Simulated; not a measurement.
# Structure relaxation of NbTe3

These are results of an electronic-structure code, DFT PBE, scalar-relativistic, plane waves, PAW, not measurements. Cutoff 420 eV, Γ-centred k mesh, Gaussian smearing, no spin polarisation in the final step.

The start puts NbTe3 on the Cu3Au (L1_2) structure type (Pm-3m, No. 221), with Nb in place of Au, Te in place of Cu, at a guessed volume.

```yaml
crystal:
  lattice:
    - [4.81962, 0.00000, 0.00000]
    - [0.00000, 4.81962, 0.00000]
    - [0.00000, 0.00000, 4.81962]
  atoms:
    - { symbol: Nb, position: [0.00000, 0.00000, 0.00000] }
    - { symbol: Te, position: [0.00000, 0.50000, 0.50000] }
    - { symbol: Te, position: [0.50000, 0.00000, 0.50000] }
    - { symbol: Te, position: [0.50000, 0.50000, 0.00000] }
```

Cell and atoms relax at zero pressure; the relaxation can't lower the symmetry of the start. After a coarse first stage the cell is made exact in the group found at 0.06 Å.

The zero of energy is the elements' standard structures at the same level; no fitted shifts are applied.

**Question.** What does it relax into?

**Answer.** It keeps Pm-3m (No. 221). The result has the Cu3Au (L1_2) structure. Conventional cell: a = 4.653 Å. Around Nb lie 12 Te at 3.29 Å; Te is coordinated by 4 Nb at 3.29 Å and 8 Te at 3.29 Å.

```
Nb Te
1.0
     4.65250    0.00000    0.00000
     0.00000    4.65250    0.00000
     0.00000    0.00000    4.65250
Nb Te
1 3
Direct
  0.00000 0.00000 0.00000
  0.00000 0.50000 0.50000
  0.50000 0.00000 0.50000
  0.50000 0.50000 0.00000
```

**Question.** What are its volume, energy, density and gap?

**Answer.** The volume per atom is 25.18 Å³ and the density is 7.84 g/cm³. The energy over the elements is 0.71 eV/atom. The gap on the 10×10×10 mesh is 0 eV (a metal).

The final run used a 10×10×10 mesh on its 4-atom cell and 0.10 eV smearing. For metals, differences of a few meV/atom aren't resolved. Spin–orbit coupling is left out. Symmetry constrained the relaxation, so the result can be a saddle point.

Cost: 3 runs of about 0.7 core-minutes in all, on Arm Neoverse V1 (shared hosts).